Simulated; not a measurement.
**SnO2: a short molecular-dynamics run**

What does SnO2 do over 60 steps of 2 fs under a Langevin thermostat at 1200 K? The cell is a slab of 6 atoms, taken as it stands, without a relaxation.

Program: an electronic-structure code. Level of theory: DFT PBE, plane waves, PAW, scalar-relativistic, no spin polarisation. These are calculated values, not measurements.

### 1 The system as given

The cell holds 6 atoms (O4Sn2): a = 4.749 Å, b = 3.175 Å, c = 16.860 Å, α = 90.00°, β = 90.00°, γ = 90.47°.

Structure file:

```xyz
6
Lattice="4.7490 0.0000 0.0000 -0.0259 3.1752 0.0000 0.0000 0.0000 16.8598" Properties=species:S:1:pos:R:3 pbc="T T T"
Sn    0.0361    0.0438    0.5056
Sn    2.4168    1.5527    2.8720
O     1.6608    0.1142    1.9576
O     3.7387    1.5822    1.3932
O     3.2731    0.0327    3.7890
O     0.9947    1.5973    4.2496
```

### 2 Dynamics

File input.yaml:

```yaml
crystal:
  lattice:
    - [4.748969, 0.0, 0.0]
    - [-0.0259, 3.175217, 0.0]
    - [0.0, 0.0, 16.85984]
  atoms:
    - { symbol: Sn, position: [0.007673, 0.013782, 0.02999] }
    - { symbol: Sn, position: [0.511569, 0.489005, 0.170345] }
    - { symbol: O, position: [0.349908, 0.035967, 0.116112] }
    - { symbol: O, position: [0.78999, 0.498307, 0.082632] }
    - { symbol: O, position: [0.689282, 0.010314, 0.224735] }
    - { symbol: O, position: [0.212199, 0.50305, 0.252054] }
kpoints:
  mp_grid: { grid: [3, 5, 1] }
magnetization:
  spin_polarized: false
scf:
  occupations: { method: fermi_dirac, width: 0.05 }
hamiltonian:
  pseudopotentials: { kind: paw }
  xc: pbe
basis:
  ecutwfc: 420
md:
  timestep: 2.0
  n_steps: 60
  ensemble: nvt_langevin
  temperature: 1200.0
  initial_velocities: maxwell_boltzmann
  seed: 576834
```

Started as:

```
> dft run input.yaml --threads 2 --pin off --max-ram 2560MiB --backend cpu --events-out ev --progress --plain --runs-dir out
```

What does the calculation give? Wanted: temperature, first and last step; temperature, second half; potential energy, second half; mean square displacement, second half.

**Answer**, as computed:

```
                             quantity                             value
                               length                  60 steps of 2 fs
     temperature, first and last step                   1000 and 1646 K
             temperature, second half  mean 1318 K, from 1023 to 1646 K
        potential energy, second half      -103 meV/atom from the start
mean square displacement, second half              O 0.629, Sn 0.084 Å²
```

In words: Against a set 1200 K the second half averages 1318 K with a spread of 173 K (in equilibrium 6 atoms would scatter by about 400 K, over a far longer run). By the end 1 of 6 atoms (1 O) stand more than 1.38 Å from where they began, which a hop or a large turn of a group can both give. Averages from a run of 120 fs with 6 atoms are rough.

Time and hardware: the run behind this (6 atoms in its input) needed 15 min on 2 threads (processor not recorded). The program was a development build.
